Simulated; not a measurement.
Two states of Zn2O2F

```xyz
5
Lattice="1.6861 3.0657 -0.0165 -1.8090 3.1366 -0.0167 0.0004 -0.0299 5.5169" Properties=species:S:1:pos:R:3 pbc="T T T"
Zn   -0.1313    2.1480   -0.0091
Zn   -0.0207    4.2010    2.7564
O    -0.0129    1.9810    2.2012
O    -0.0846    4.0929    4.8747
F    -1.4498    3.2221    3.8965
```

The numbers come from plane-wave PAW DFT: r2SCAN, 500 eV, 6×6×3 (shifted by 0.5, 0.5, 0.5 steps) k points, fermi-dirac occupations (width 0.0311 eV). Nothing was relaxed.

State A: no moments (collinear spin). State B: O4 up, F5 up (collinear spin).

Question: Compare the two self-consistent states.

Answer: State B is lower by 71.5 meV an atom at zero smearing; in free energy at this smearing B lies -69.7 meV an atom from A.

```json
{"state": "A", "free energy (meV/atom)": "69.7", "largest moment in a small sphere (μB)": "0.00", "net moment (μB/cell)": "0.00", "gap on mesh (eV)": "metal", "pressure (GPa)": "-7.0", "largest force (eV/Å)": "3.26"}
{"state": "B", "free energy (meV/atom)": "0.0", "largest moment in a small sphere (μB)": "0.49", "net moment (μB/cell)": "1.00", "gap on mesh (eV)": "0.51", "pressure (GPa)": "-6.5", "largest force (eV/Å)": "2.84"}
```

Origin: a cell with a point defect, so it need not be a known compound. Caveats: an odd or shifted mesh can miss the band edges, so this level's true gap may be smaller; atoms or cell far from equilibrium; the input typed no starting moments; an odd electron count with no moments left, so an order that this cell can't hold may lie lower; the k mesh is coarse if the cell is a metal.

Run times: of two timed runs behind this (inputs of 5 atoms), the shorter needed 2.1 min of wall time and the longer 2.7 min, on one thread (processor not recorded). The program was a development build.
